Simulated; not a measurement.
These are results of an electronic-structure code, DFT PBE, scalar-relativistic, plane waves, PAW, not measurements. All cells share a 420 eV cutoff and Γ-centred k meshes spaced at most about 0.3 Å⁻¹ (about 0.25 or finer for metals, 2π included). Collinear spin in cells that started with moments and kept them past the coarse steps, no spin elsewhere.

These are static total energies at zero pressure. All come from trial cells, and lower structures may exist.

Question: Order these relaxed structures of CoSi4Ru3 by energy, lowest first, with the energy over the lowest of them.
A.

Space group P4/mmm (No. 123). a = 5.795 Å, b = 5.795 Å, c = 2.924 Å, α = 90.00°, β = 90.00°, γ = 90.00°
```json
{"atom": "Co", "site": "1c", "symmetry": "4/mmm", "x": "0.5000", "y": "0.5000", "z": "0.0000"}
{"atom": "Si", "site": "4k", "symmetry": "m.2m", "x": "0.7446", "y": "0.7446", "z": "0.5000"}
{"atom": "Ru", "site": "1a", "symmetry": "4/mmm", "x": "0.0000", "y": "0.0000", "z": "0.0000"}
{"atom": "Ru", "site": "2f", "symmetry": "mmm.", "x": "0.0000", "y": "0.5000", "z": "0.0000"}
```

B.

Space group P4/mmm (No. 123). a = 4.125 Å, b = 4.125 Å, c = 5.798 Å, α = 90.00°, β = 90.00°, γ = 90.00°
```
atom  site  symmetry       x       y       z
  Co    1d     4/mmm  0.5000  0.5000  0.5000
  Si    4i      2mm. 0.0000  0.5000  0.2546
  Ru    1a     4/mmm  0.0000  0.0000  0.0000
  Ru    1c     4/mmm  0.5000  0.5000  0.0000
  Ru    1b     4/mmm  0.0000  0.0000  0.5000
```

Answer: A (0 meV/atom), B (14 meV/atom). Forms: A P4/mmm, moments up to 0.6 μB; B P4/mmm, moments up to 0.7 μB. Counting Si atoms around Co and Ru (those within 1.25 times the shortest such distance or 1.15 times the sum of covalent radii): A has Co 8, Ru 8; B has Co 8, Ru 8.

For metals, differences of a few meV/atom aren't resolved. The magnetic state reached may not be the lowest. Cells relaxed within their symmetry can be saddle points. Some candidate types were left out of the draw beforehand, so a known form may be missing.

Timing: of two of the runs behind this (PBE cell relaxation; inputs of 8 atoms), the shorter took 5.1 min of wall time and the longer 5.7 min, on one thread of AMD EPYC 7R43 (Zen 3). Launch command: `dft run input.yaml --threads 1 --pin off --max-ram 2560MiB --backend cpu --events-out ev --progress --plain --runs-dir out`. The hosts were shared with other jobs. The program was a development build.
